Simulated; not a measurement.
# Si (hcp type): a relaxation

Aim: a sound relaxation of Si (hcp type). The structure is shown as the input types it.

Computed with an electronic-structure code (Kohn-Sham DFT, with the functional, basis and potentials that each input names (as first typed), unless a step's input says otherwise).

### Step 1. The starting structure

Symmetry: P6_3/mmc, No. 194, hexagonal system. The conventional cell has a = 2.500 Å, b = 2.500 Å, c = 4.127 Å, α = 90.00°, β = 90.00°, γ = 120.00°. Around Si (site symmetry -6m2) lie 12 Si at 2.50 to 2.52 Å.

As a file:

```xyz
2
Lattice="2.4996 0.0000 0.0000 -1.2498 2.1647 0.0000 0.0000 0.0000 4.1267" Properties=species:S:1:pos:R:3 pbc="T T T"
Si    0.0000    1.4432    1.0317
Si    1.2498    0.7216    3.0950
```

### Step 2. The run

input.yaml

```yaml
crystal:
  lattice:
    - [2.4996326071, 0.0, 0.0]
    - [-1.2498163036, 2.1647453378, 0.0]
    - [0.0, 0.0, 4.1266836276]
  atoms:
    - { symbol: Si, position: [0.3333333333, 0.6666666667, 0.25] }
    - { symbol: Si, position: [0.6666666667, 0.3333333333, 0.75] }
kpoints:
  mp_grid: { grid: [17, 17, 9] }
scf:
  occupations: { method: fermi_dirac, width: 0.08 }
  max_iter: 100
hamiltonian:
  xc: pbesol
  pseudopotentials: { kind: paw }
  hubbard: { sites: [{ species: Si, l: p, u_eff: 20.0 }] }
output:
  forces: true
  stress: true
relax:
  f_tol: 0.005
  max_steps: 30
  cell: { stress_tol: 0.11, fix: [volume] }
```

The run is started by

```bash
dft run input.yaml --threads 1 --pin off --max-ram 2048MiB --backend cpu --events-out ev --progress --plain --runs-dir out
```

What happens when this is run?

This run ends as converged, with warnings (filled band counts differ across k points). It gives a pressure of 49 GPa, which is large; a structure far from rest gives such values too, whatever the setting.

The suspect setting: hamiltonian.hubbard.sites is [{species: Si, l: p, u_eff: 20.0}]. A U of this value distorts the shell's occupations and the levels near the Fermi energy.

Run again and compare: delete hamiltonian.hubbard.sites.

Time and hardware: of two timed runs behind this (inputs of 2 atoms), the shorter took 3.8 s of wall time and the longer 14 s, on one thread of Arm Neoverse V1. The hosts were shared, and the program was a development build.
